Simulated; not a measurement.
TiTe:

```xyz
2
Lattice="0.0000 3.3106 3.3106 3.3106 0.0000 3.3106 3.3106 3.3106 0.0000" Properties=species:S:1:pos:R:3 pbc="T T T"
Ti    0.0000    0.0000    0.0000
Te    1.6553    1.6553    1.6553
```

The cell comes from a database or a generator and needn't be the stable form of this composition.

Base run:

| Item | Value |
| --- | --- |
| Program | unnamed code |
| Functional | r2SCAN |
| Potentials or basis | built-in PAW |
| Cutoff | 500 eV |
| Density cutoff | 2000 eV |
| k mesh | 7 × 7 × 7 |
| Occupations | fermi-dirac, width 0.05 eV |
| Spin | no spin polarisation |
| Hubbard terms | Ti d U = 2 eV |

Its results: band gap on the k mesh none (metal or under the smearing width); pressure -5.8 GPa.

Question: After a change of settings the same cell gave: band gap on the k mesh none (metal or under the smearing width); pressure -5.2 GPa. Which change was it?
A. hubbard terms from Ti d U = 2 eV to Ti d U = 1 eV
B. functional from r2SCAN to PBE; cutoff from 500 eV to 420 eV; density cutoff from 2000 eV to 1680 eV; hubbard terms from Ti d U = 2 eV to none; hubbard projectors from ortho-atomic (the default) to none
C. hubbard terms from Ti d U = 2 eV to none; hubbard projectors from ortho-atomic (the default) to none
D. hubbard terms from Ti d U = 2 eV to Ti d U = 3 eV

Answer: D.

Caveats: U without spin polarisation on a metal has little footing; the PAW data sets come from PBE, with cores solved anew for the run's functional, which leaves a small shift of forces and pressure; the U is typed as a test and isn't derived for this compound; the density of states is complete only up to the lowest level of the last band computed.

Not every run made on this cell is shown here.

Timing: 9 timed runs behind this (inputs of 2 atoms) took 2.4 to 14 s of wall time each (median 13 s), on 1 to 2 threads of Arm Neoverse V2 or Intel Xeon at 2.3 GHz. For example: PBE single point, 2.4 s on one thread. Launch command of the longest: `dft run input.yaml --threads 2 --pin off --max-ram 5632MiB --backend cpu --events-out ev --progress --plain --runs-dir out`. The hosts were shared, so the times are rough. The program was a development build.
